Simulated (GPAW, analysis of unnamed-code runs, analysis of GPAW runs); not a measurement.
# Cd vacancy in CdTe: charge-transition level against experiment (GPAW), part 3 of 4

How near does this set-up come to the measured charge-transition level? Subject: Cd vacancy in CdTe. Set-up: LDA, plane waves 500 eV, 32-site cell, LDA lattice, k: the single point 1/4 1/4 1/4 then 2x2x2 shifted, dielectric constants 7.1 and 10.2 (handbook). The model is a cell of 32 host atoms with 1 Cd taken out. The level is the Fermi energy at which two charge states have equal formation energy, after a correction for the images of the charge. A local or semilocal functional is the cheapest first rung.

GPAW 26.7.0; LDA, plane waves 500 eV, 32-site cell, LDA lattice, k: the single point 1/4 1/4 1/4 then 2x2x2 shifted, dielectric constants 7.1 and 10.2 (handbook).

So far: Starting point; Relaxation, charge −1; Single point, charge −1.

### Step 4. Relaxation, charge −2

Level of this step: GPAW plane-wave PAW DFT, LDA; relaxation of all atoms of a defect supercell (GPAW).

Input file run.py:

```python
import numpy as np
from ase.io import read, write
from ase.parallel import parprint, world
from gpaw import GPAW, PW
from ase.optimize import BFGS

atoms = read('POSCAR')
calc = GPAW(mode=PW(500),
            xc='LDA',
            kpts=[[0.25, 0.25, 0.25]],
            charge=-2,
            occupations={'name': 'fermi-dirac', 'width': 0.01},
            nbands=147,
            convergence={'density': 1e-05, 'forces': 0.001},
            maxiter=150,
            symmetry='off',
            txt='gpaw.txt')
atoms.calc = calc
opt = BFGS(atoms, trajectory='relax.traj', logfile='-')
done = opt.run(fmax=0.02, steps=80)
parprint('Converged:', done)
energy = atoms.get_potential_energy()
forces = atoms.get_forces()
parprint(f'Energy: {energy:.6f} eV, largest force {np.linalg.norm(forces, axis=1).max():.4f} eV/A')
calc.write('gs.gpw')
write('final.xyz', atoms)
for s in range(calc.get_number_of_spins()):
    parprint('Levels (eV), spin', s, calc.get_eigenvalues(kpt=0, spin=s)[-16:].round(3))
```

Input file POSCAR:

```
Cd Te
 1.0000000000000000
    -6.3903124363873216    6.3903124363873198   -6.3903124363873252
     6.3903124363873172    6.3903124363873198    6.3903124363873252
     6.3903124363873225   -6.3903124363873207   -6.3903124363873243
 Cd  Te 
  15  16
Direct
 -0.0086991220574399  0.0006364977385999 -0.0057006539555154
  0.0024863498055633  0.2501060568899791  0.7421259160933682
  0.0026182800213334  0.5024839983646433  0.4929927200849045
  0.0081757236983409  0.7513732408924271  0.2476589383187171
[... 1 atom line left out ...]
  0.2398187862785182  0.2483684160191151  0.4974360753048124
[... 1 atom line left out ...]
  0.4957742812783708 -0.0088736643085828  0.4902397548477477
  0.5044163021014902  0.2579775404311397  0.2478833029412624
  0.4928883927264042  0.5008738984632759  0.0034405905521142
[... 2 atom lines left out ...]
  0.7524241921901013  0.2602674816498300  0.0064261069784399
[... 1 atom line left out ...]
  0.7491707516512721  0.7463986983204106  0.5070168012264381
[... 2 atom lines left out ...]
  0.0071562829119530  0.5072341586634195  0.2607637433808835
[... 2 atom lines left out ...]
  0.2600773972771224  0.2585430902935307  0.2544723887456594
  0.2547747945443567  0.4938396181713282  0.0007554190506417
[... 4 atom lines left out ...]
  0.4962001281189293  0.7491043895716440  0.4900024892250233
[... 3 atom lines left out ...]
  0.7498451133825752  0.7440125413313472  0.2550633725675461
```

Command:

```
OMP_NUM_THREADS=1 mpirun -n 4 gpaw python run.py > stdout
```

The log of the run:

```text
__  _  _
 | _ |_)|_||  |
 |__||  | ||/\| - 26.7.0

Input parameters:
  mode=PW(ecut=500.0),
  charge=-2,
  convergence={'density': 1e-05, 'forces': 0.001},
  kpts=KPoints(kpts=array([[0.25, 0.25, 0.25]])),
  maxiter=150,
  nbands=147,
  occupations=Occupations(name='fermi-dirac', width=0.01),
  symmetry=Symmetry(point_group=False, time_reversal=False),
  xc=XC(name='LDA')

Diagonalizing LCAO Hamiltonian
Converting LCAO to pw mode

                                     Te
                                  Cd

                                       Cd
                            Te
                          Cd
                              Te   Te
                                    Te
                     TCd             Cd
                  Cd             Cd
                        Cd Te             Te
                                        Cd
             Te             TeCdTe
                   Te
                                   Cd
                Cd       Te    Cd
                      Cd
                          Te   Te
                            Cd

Atoms  # Å, Bohr magnetons
|    | symbol |         x |         y |         z |    initial magnetic moments |
|----|--------|-----------|-----------|-----------|-----------------------------|
|  0 |     Cd |  0.023229 | -0.015094 |  0.096086 | ( 0.0000,  0.0000,  0.0000) |
|  1 |     Cd |  6.324784 | -3.128272 | -3.160049 | ( 0.0000,  0.0000,  0.0000) |
|  2 |     Cd |  6.344676 |  0.077384 |  0.043921 | ( 0.0000,  0.0000,  0.0000) |
|  3 |     Cd |  6.331882 |  3.271137 |  3.166646 | ( 0.0000,  0.0000,  0.0000) |
|  4 |     Cd |  3.276367 | -3.253501 | -6.389458 | ( 0.0000,  0.0000,  0.0000) |
|  5 |     Cd |  3.233407 | -0.059103 | -3.124137 | ( 0.0000,  0.0000,  0.0000) |
|  6 |     Cd |  3.288051 |  6.422397 |  3.176687 | ( 0.0000,  0.0000,  0.0000) |
|  7 |     Cd | -0.092073 | -0.021338 | -6.357643 | ( 0.0000,  0.0000,  0.0000) |
|  8 |     Cd |  0.009231 |  3.287883 | -3.158872 | ( 0.0000,  0.0000,  0.0000) |
|  9 |     Cd |  0.073016 |  6.328465 |  0.029043 | ( 0.0000,  0.0000,  0.0000) |
| 10 |     Cd |  6.479081 |  3.233791 | -3.170106 | ( 0.0000,  0.0000,  0.0000) |
| 11 |     Cd | -3.101751 |  3.162093 | -6.376811 | ( 0.0000,  0.0000,  0.0000) |
| 12 |     Cd | -3.103970 |  6.430351 | -3.186100 | ( 0.0000,  0.0000,  0.0000) |
| 13 |     Cd |  3.181600 |  3.096095 | -6.388538 | ( 0.0000,  0.0000,  0.0000) |
| 14 |     Cd |  3.222281 |  6.317160 | -3.257710 | ( 0.0000,  0.0000,  0.0000) |
| 15 |     Te |  4.768858 | -4.709450 | -4.742798 | ( 0.0000,  0.0000,  0.0000) |
| 16 |     Te |  4.759634 | -1.557520 | -1.683017 | ( 0.0000,  0.0000,  0.0000) |
| 17 |     Te |  4.862016 |  1.620754 |  1.529292 | ( 0.0000,  0.0000,  0.0000) |
| 18 |     Te |  4.840542 |  4.880121 |  4.801561 | ( 0.0000,  0.0000,  0.0000) |
| 19 |     Te |  1.612418 | -1.504195 | -4.760186 | ( 0.0000,  0.0000,  0.0000) |
| 20 |     Te |  1.616353 |  1.687989 | -1.635963 | ( 0.0000,  0.0000,  0.0000) |
| 21 |     Te |  1.532526 |  4.779053 |  1.522872 | ( 0.0000,  0.0000,  0.0000) |
| 22 |     Te |  7.904934 |  1.543727 | -1.612354 | ( 0.0000,  0.0000,  0.0000) |
| 23 |     Te | -1.610269 |  1.652393 | -4.710064 | ( 0.0000,  0.0000,  0.0000) |
| 24 |     Te | -1.543263 |  4.762847 | -1.676042 | ( 0.0000,  0.0000,  0.0000) |
| 25 |     Te |  4.884842 |  1.573898 | -4.823645 | ( 0.0000,  0.0000,  0.0000) |
| 26 |     Te |  4.747406 |  4.826616 | -1.515132 | ( 0.0000,  0.0000,  0.0000) |
| 27 |     Te | -4.835035 |  4.878993 | -4.764985 | ( 0.0000,  0.0000,  0.0000) |
| 28 |     Te |  1.514298 |  1.608779 | -7.933678 | ( 0.0000,  0.0000,  0.0000) |
| 29 |     Te |  1.558122 |  4.806193 | -4.701838 | ( 0.0000,  0.0000,  0.0000) |
| 30 |     Te |  1.592663 |  7.916283 | -1.667207 | ( 0.0000,  0.0000,  0.0000) |

Unit cell  # Å
| periodic |         x |         y |         z |   lengths |     angles |
|----------|-----------|-----------|-----------|-----------|------------|
|      yes | -6.390312 |  6.390312 | -6.390312 | 11.068346 | 109.471221 |
|      yes |  6.390312 |  6.390312 |  6.390312 | 11.068346 | 109.471221 |
|      yes |  6.390312 | -6.390312 | -6.390312 | 11.068346 | 109.471221 |

Number of symmetries: 1
Symmetry operations  # r_c * U_cc + t_c -> r_c
|   | kind |            matrix            |
|---|------|------------------------------|
| 0 |  E   |  1, 0, 0,  0, 1, 0,  0, 0, 1 |

BZ-sampling:
  Number of BZ points: 1
  Number of IBZ points: 1

K-points  # in reciprocal-cell coordinates
|   |                                coordinates |     weight |
|---|--------------------------------------------|------------|
| 0 | (  0.25000000,   0.25000000,   0.25000000) | 1.00000000 |

Plane wave coefficients: 26548
Cutoff: 500.0 eV

Spin-components: 1 (collinear spins)
Bands:           147
Projectors:      170
Spin-degeneracy: 2
Datatype:        complex128

Density:
  Valence electrons: 276.0
  Components: 1
  Grid points: [60 60 60]
  Charge: -2.0  # |e|

Potential:
  Grid points: [60 60 60]

species:
  Cd:
    name:    Cadmium
    Z:       48.0
    valence: 12
    core:    36
    charge:  0.0  # [|e|]
    compensation charges:
      type: gauss
      rc: 0.38  # [Å]
      lmax: 2
    cutoffs:
      filter: 2.12  # [Å]
      core: 2.62  # [Å]
    projectors
    | kind |    occ | energy [eV] | rcut [Å] |
    |------|--------|-------------|----------|
    |   5s |  2.000 |      -5.950 |    1.191 |
    |   5p |  0.000 |      -1.328 |    1.228 |
    |   4d | 10.000 |     -11.904 |    1.164 |
    |    s |        |      21.261 |    1.191 |
    |    p |        |      25.883 |    1.228 |
    |    d |        |      15.307 |    1.164 |

    Using partial waves for Cd as LCAO basis

  Te:
    name:    Tellurium
    Z:       52.0
    valence: 6
    core:    46
    charge:  0.0  # [|e|]
    compensation charges:
      type: gauss
      rc: 0.36  # [Å]
      lmax: 2
    cutoffs:
      filter: 2.09  # [Å]
      core: 3.17  # [Å]
    projectors
    | kind |    occ | energy [eV] | rcut [Å] |
    |------|--------|-------------|----------|
    |   5s |  2.000 |     -15.337 |    1.180 |
    |   5p |  4.000 |      -6.113 |    1.196 |
    |    s |        |      11.875 |    1.180 |
    |    p |        |      21.098 |    1.196 |
    |    d |        |       0.000 |    1.238 |

    Using partial waves for Te as LCAO basis

Reference energy: -5234739.438070  # eV

eigensolver:
  PPCG
  Converge bands: occupied
  niter=2

density mixing:
  MSR1-Mixer
  Pratt-step length: 0.05
  Maximum mixing coefficient: 0.75
  Old densities: 10
  SVD Regularization: 0.005
[...]
Cd    Te  Te
                            Cd

Atoms  # Å, Bohr magnetons
|    | symbol |         x |         y |         z |    initial magnetic moments |
|----|--------|-----------|-----------|-----------|-----------------------------|
[...]
Unit cell  # Å
| periodic |         x |         y |         z |   lengths |     angles |
|----------|-----------|-----------|-----------|-----------|------------|
|      yes | -6.390312 |  6.390312 | -6.390312 | 11.068346 | 109.471221 |
|      yes |  6.390312 |  6.390312 |  6.390312 | 11.068346 | 109.471221 |
|      yes |  6.390312 | -6.390312 | -6.390312 | 11.068346 | 109.471221 |

convergence criteria:
- Maximum integral of absolute [dens]ity change: 1e-05 electrons / valence electron
- Maximum change in the atomic [forces] across last 2 cycles: 0.001 eV/Ang OR
Maximum error relative to the maximum force is below inf
- Maximum [total energy] change in last 3 cyles: 0.0005 eV / valence electron
- Maximum integral of absolute [eigenst]ate change: 4e-08 eV^2 / valence electron
maximum number of iterations: 150

SCF iterations
|iter     | |      energy | eigst |  dens |force |
|---------|-|-------------|-------|-------|------|
|iter:   1| |  -89.179452c| -4.38 |       |      |
|iter:   2| |  -89.179449c| -6.03 | -3.82 |      |
|iter:   3| |  -89.179411c| -6.17 | -3.87 |      |
|iter:   4| |  -89.179406c| -6.82 | -4.17 |      |
|iter:   5| |  -89.179405c| -7.57c| -4.53 |      |
|iter:   6| |  -89.179405c| -8.02c| -4.86 |      |
|iter:   7| |  -89.179405c| -8.23c| -5.33c|-1.99 |
|iter:   8| |  -89.179405c| -8.78c| -5.79c|-3.78c|

Converged in 8 steps
Energy contributions relative to reference atoms: (reference = -5234739.438070)

Energy contributions:
  Kinetic:         342.472611
  Coulomb:        -290.934325
  Zero:              3.425764
  External:          0.000000
  Xc:             -144.143456
  Entropy:          -0.000000
  Spinorbit:         0.000000
  ----------------------------
  Free energy:     -89.179405
  Extrapolated:    -89.179405

dipole moment: (-101.290912, -99.199453, -4.849133)  # |e|*Ang

Fermi level: 4.515
Eigenvalues  # (at kpt = [0.250, 0.250, 0.250])
| band index |      eig [eV] | occ [0-2] |
|------------|---------------|-----------|
[...]
|        ... |               |           |
[...]
Gap: 2.075 eV
Transition (v -> c):
  (s=0, k=0, n=138, [0.25, 0.25, 0.25]) -> (s=0, k=0, n=139, [0.25, 0.25, 0.25])
No difference between direct/indirect transitions

Forces  # eV/Ang
|        x |        y |        z |
|----------|----------|----------|
[...]
Te
                                 Cd

                                       Cd
                             Te
                          Cd
                              Te  Te
                                    Te
                     Te              Cd
                  Cd  Cd   Te     Cd      Te
                        Cd             Cd
                                Te
             Te             TCd
                   Te             Te
                                    Cd
                Cd       Te    Cd

                     Cd    Te  Te
                            Cd

Atoms  # Å, Bohr magnetons
|    | symbol |         x |         y |         z |    initial magnetic moments |
|----|--------|-----------|-----------|-----------|-----------------------------|
[...]
|  7 |     Cd | -0.064882 | -0.054982 | -6.484499 | ( 0.0000,  0.0000,  0.0000) |
|  8 |     Cd |  0.070818 |  3.107793 | -3.123941 | ( 0.0000,  0.0000,  0.0000) |
|  9 |     Cd |  0.080009 |  6.331252 |  0.108864 | ( 0.0000,  0.0000,  0.0000) |
| 10 |     Cd |  6.334543 |  3.312485 | -3.118912 | ( 0.0000,  0.0000,  0.0000) |
| 11 |     Cd | -3.190281 |  3.206647 | -6.382390 | ( 0.0000,  0.0000,  0.0000) |
| 12 |     Cd | -3.086124 |  6.474767 | -3.251657 | ( 0.0000,  0.0000,  0.0000) |
| 13 |     Cd |  3.200539 |  3.203633 | -6.382879 | ( 0.0000,  0.0000,  0.0000) |
| 14 |     Cd |  3.303863 |  6.334857 | -3.127112 | ( 0.0000,  0.0000,  0.0000) |
[...]
| 23 |     Te | -1.590184 |  1.588962 | -4.778826 | ( 0.0000,  0.0000,  0.0000) |
| 24 |     Te | -1.571854 |  4.810835 | -1.596744 | ( 0.0000,  0.0000,  0.0000) |
| 25 |     Te |  4.809498 |  1.605612 | -4.766318 | ( 0.0000,  0.0000,  0.0000) |
| 26 |     Te |  4.633443 |  4.640432 | -1.428967 | ( 0.0000,  0.0000,  0.0000) |
| 27 |     Te | -4.788825 |  4.830898 | -4.779089 | ( 0.0000,  0.0000,  0.0000) |
| 28 |     Te |  1.593997 |  1.605135 | -7.998340 | ( 0.0000,  0.0000,  0.0000) |
| 29 |     Te |  1.598239 |  4.808686 | -4.767475 | ( 0.0000,  0.0000,  0.0000) |
| 30 |     Te |  1.602253 |  7.975981 | -1.596979 | ( 0.0000,  0.0000,  0.0000) |

Unit cell  # Å
| periodic |         x |         y |         z |   lengths |     angles |
|----------|-----------|-----------|-----------|-----------|------------|
|      yes | -6.390312 |  6.390312 | -6.390312 | 11.068346 | 109.471221 |
|      yes |  6.390312 |  6.390312 |  6.390312 | 11.068346 | 109.471221 |
|      yes |  6.390312 | -6.390312 | -6.390312 | 11.068346 | 109.471221 |

convergence criteria:
- Maximum integral of absolute [dens]ity change: 1e-05 electrons / valence electron
- Maximum change in the atomic [forces] across last 2 cycles: 0.001 eV/Ang OR
Maximum error relative to the maximum force is below inf
- Maximum [total energy] change in last 3 cyles: 0.0005 eV / valence electron
- Maximum integral of absolute [eigenst]ate change: 4e-08 eV^2 / valence electron
maximum number of iterations: 150

SCF iterations
|iter     | |      energy | eigst |  dens |force |
|---------|-|-------------|-------|-------|------|
|iter:   1| |  -89.179551c| -4.82 |       |      |
|iter:   2| |  -89.179546c| -6.48 | -3.94 |      |
|iter:   3| |  -89.179525c| -6.40 | -4.00 |      |
|iter:   4| |  -89.179523c| -7.10 | -4.35 |      |
|iter:   5| |  -89.179522c| -7.72c| -4.70 |      |
|iter:   6| |  -89.179522c| -7.78c| -5.03c|-2.10 |
|iter:   7| |  -89.179522c| -8.33c| -5.56c|-3.40c|

Converged in 7 steps
Energy contributions relative to reference atoms: (reference = -5234739.438070)

Energy contributions:
  Kinetic:         342.474813
  Coulomb:        -290.935147
  Zero:              3.425785
  External:          0.000000
  Xc:             -144.144974
  Entropy:          -0.000000
  Spinorbit:         0.000000
  ----------------------------
  Free energy:     -89.179522
  Extrapolated:    -89.179522

dipole moment: (-101.332530, -99.219103, -4.902714)  # |e|*Ang

Fermi level: 4.515
Eigenvalues  # (at kpt = [0.250, 0.250, 0.250])
| band index |      eig [eV] | occ [0-2] |
|------------|---------------|-----------|
[...]
|        ... |               |           |
[...]
|        139 |         5.515 |     0.000 |
|        140 |         5.516 |     0.000 |
|        141 |         5.517 |     0.000 |
|        142 |         5.746 |     0.000 |
|        143 |         6.223 |     0.000 |
|        144 |         6.228 |     0.000 |
|        145 |         6.399 |     0.000 |
|        146 |         6.401 |     0.000 |

Gap: 2.075 eV
Transition (v -> c):
  (s=0, k=0, n=138, [0.25, 0.25, 0.25]) -> (s=0, k=0, n=139, [0.25, 0.25, 0.25])
No difference between direct/indirect transitions

Forces  # eV/Ang
|        x |        y |        z |
|----------|----------|----------|
[...]
|  0.00340 | -0.00826 |  0.00047 |  # Te  23
|  0.01463 |  0.00673 |  0.00842 |  # Te  24
|  0.00076 | -0.00442 |  0.00788 |  # Te  25
|  0.00216 |  0.00741 | -0.00094 |  # Te  26
| -0.00036 | -0.00498 | -0.00467 |  # Te  27
|  0.00990 |  0.00138 | -0.01216 |  # Te  28
|  0.00115 |  0.00450 |  0.00344 |  # Te  29
| -0.00308 |  0.00637 |  0.00605 |  # Te  30

# Writing to gs.gpw (mode='')
```

The steps of the relaxation (22 of 29):

```
step  energy less that of the first step (eV)
   0                                   0.0000
   1                                  -0.3309
   3                                  -1.2145
   4                                  -1.2482
   5                                  -1.3001
   7                                  -1.3753
   8                                  -1.3948
   9                                  -1.4239
  11                                  -1.4741
  12                                  -1.4806
  13                                  -1.4832
  15                                  -1.4893
  16                                  -1.4913
  17                                  -1.4921
  19                                  -1.4929
  20                                  -1.4934
  21                                  -1.4936
  23                                  -1.4939
  24                                  -1.4941
  25                                  -1.4944
  27                                  -1.4949
  28                                  -1.4950
```

The atoms that moved most (Å):

```csv
atom,dx,dy,dz,length
Te22,0.239,-0.142,-0.078,0.288
Te18,-0.224,0.158,-0.086,0.287
Te21,0.153,0.093,0.208,0.274
Te27,-0.114,-0.186,0.086,0.235
Cd1,0.053,0.101,-0.189,0.221
Cd7,-0.189,-0.089,-0.035,0.212
Cd6,-0.134,0.143,0.003,0.195
Cd9,0.062,-0.180,0.035,0.194
```

Final coordinates:

```xyz
31
Lattice="-6.3903 6.3903 -6.3903 6.3903 6.3903 6.3903 6.3903 -6.3903 -6.3903" Properties=species:S:1:pos:R:3 pbc="T T T"
Cd    0.0767    0.0857   -0.0928
Cd    6.4599   -3.0757   -3.2473
Cd    6.3288    0.0830    0.1133
Cd    6.3353    3.1081    3.1379
Cd    3.2013   -3.1807   -6.3848
Cd    3.0997    0.0835   -3.1214
Cd    3.0989    6.3337    3.1414
Cd   -0.0649   -0.0550   -6.4845
Cd    0.0708    3.1078   -3.1239
Cd    0.0800    6.3313    0.1089
Cd    6.3345    3.3125   -3.1189
Cd   -3.1903    3.2066   -6.3824
Cd   -3.0861    6.4748   -3.2517
Cd    3.2005    3.2036   -6.3829
Cd    3.3039    6.3349   -3.1271
Te    4.8191   -4.7807   -4.7791
Te    4.8002   -1.5609   -1.5910
Te    4.6383    1.7788    1.4434
Te    4.8065    4.8107    4.7832
Te    1.5839   -1.5761   -4.7813
Te    1.7696    1.7810   -1.4282
Te    1.7710    4.6375    1.4452
Te    7.9718    1.6050   -1.5931
Te   -1.5902    1.5890   -4.7788
Te   -1.5719    4.8108   -1.5967
Te    4.8095    1.6056   -4.7663
Te    4.6334    4.6404   -1.4290
Te   -4.7888    4.8309   -4.7791
Te    1.5940    1.6051   -7.9983
Te    1.5982    4.8087   -4.7675
Te    1.6023    7.9760   -1.5970
```

The atoms nearest to the centre after the run:

```csv
atom,distance (Å)
Te21,2.464
Te18,2.484
Te22,2.489
Te27,2.490
Cd1,4.405
Cd6,4.408
Cd3,4.418
Cd9,4.419
Cd13,4.420
Cd10,4.422
Cd11,4.427
Cd15,4.433
Cd2,4.434
Cd8,4.435
Cd4,4.440
Cd7,4.442
```

First to last step the energy falls by 1.495 eV; the largest move, 0.29 Å, is that of Te22 and 1 other atom alike. Judged within 0.08 Å, the space group went from P1 to I-43m.

(Continued in part 4 of 4.)

[Logs are printed without paths, hosts, clocks, repeated set-up lines and the standing remarks that a program may print on its own settings, such as how far it seeks lower states.]

[Hosts, paths, dates, database ids (printed as entryN), source tags and the programs' standing remarks are cut or masked in the printed files.]

[For some hosts the program warned that the k-mesh of the response run may be too coarse for force constants and the static dielectric constant; such warnings are not shown here.]
